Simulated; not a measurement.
## Run, YbN

input.yaml

```yaml
crystal:
  lattice:
    - [0.0, 2.325366, 2.325366]
    - [2.325366, 0.0, 2.325366]
    - [2.325366, 2.325366, 0.0]
  atoms:
    - { symbol: Yb, position: [0.0, 0.0, 0.0] }
    - { symbol: "N", position: [0.5, 0.5, 0.5] }
kpoints:
  mp_grid: { grid: [9, 9, 9], shift: [0, 0, 0] }
  band_path:
    path:
      - [0.0, 0.0, 0.0]
      - [0.5, 0.0, 0.5]
      - [0.625, 0.25, 0.625]
      - [0.375, 0.375, 0.75]
      - [0.0, 0.0, 0.0]
      - [0.5, 0.5, 0.5]
      - [0.5, 0.25, 0.75]
      - [0.5, 0.0, 0.5]
    npoints: 8
magnetization:
  spin_polarized: false
scf:
  occupations: { method: fermi_dirac }
  lower_state_search: "off"
  max_iter: 200
hamiltonian:
  pseudopotentials: { kind: paw }
  xc: r2scan
basis:
  ecutwfc: 500
  fft_grid_basis: typed
output:
  forces: true
  stress: true
  eigenvalues: true
  bader: true
  populations: true
  elf: true
  write_potential: true
  volumetric_format: npy
  dos:
    e_range: [-12, 8]
    de: 0.05
    projected: { site_lists: { "N": ["N"], Yb: [Yb] } }
checkpoint:
  read: saved_state
```

The saved state is an earlier solution for the same cell, perhaps on another mesh. 

Excerpt of what it printed:

```
Free energy (F): -14193.5888 eV
Harris-Foulkes:  -14193.5888 eV  (|F-HF|=5.68e-8)
Internal energy: -14193.4706 eV  (E = F + TS)
E sigma→0 (E₀):  -14193.5297 eV
Entropy (-TS):   -0.1183 eV (-59.133 meV/atom)
Fermi energy:    17.3160 eV
--- Per-component energies (eV) ---
  E_band       = 204.6280
  E_kinetic    = 508.3288
  E_local      = -5082.9184  (includes V_loc(G=0)·N_el)
  E_nonlocal   = 551.4753
  E_hartree    = 2201.9145
  E_xc         = -231.0812
  E_vxc        = -328.6416  (∫ρ·V_xc dr)
  E_paw        = -7471.3169  (= ΣΔE_a)
  E_vpaw       = 132.9621  (= ΣTr[D̂ρ^β])
  E_aug_tail   = 0.0000  (compensation charges beyond the density's cutoff)
  E_vtau       = 19.5961  (kinetic-family band-sum trace: ∫τ·v_τ [+ j·A + Jᵃ·Aᵃ] dr)
  E_ewald      = -4670.6924
  E_core_change = 0.8196  (= ΣΔE_core)
  E_smearing   = -0.1183  (= −TS)
--- Forces (eV/Å), atoms counted from 1 ---
  atom   1  Yb     0.0000     0.0000     0.0000
  atom   2  N      0.0000     0.0000     0.0000
--- Stress (GPa, compression-positive) ---
       14.2088       0.0000       0.0000
        0.0000      14.2088       0.0000
        0.0000       0.0000      14.2088
  P = ⅓ Tr σ = 14.2088 GPa (142.088 kbar)
--- Löwdin populations: 2 sites ---
  site symbol       q [e]
     0     Yb     23.5400
     1      N      5.4235
  spilling = 0.0013 (of n_electrons = 29.0000)
--- Bader charges: 2 sites ---
  site symbol  charge [e]  shift [e]
     0     Yb      1.7309     0.0006
     1      N     -1.7309     0.0006
```

Origin: a known structure type with other elements, at an estimated volume, so it need not be a known compound. Caveats: no spin polarisation, so a magnetic state may lie lower; f levels without a U or exact exchange are poorly placed.

Time and hardware: the run behind this (2 atoms in its input) needed 14 s of wall time on one thread (processor not recorded). The program was a development build.
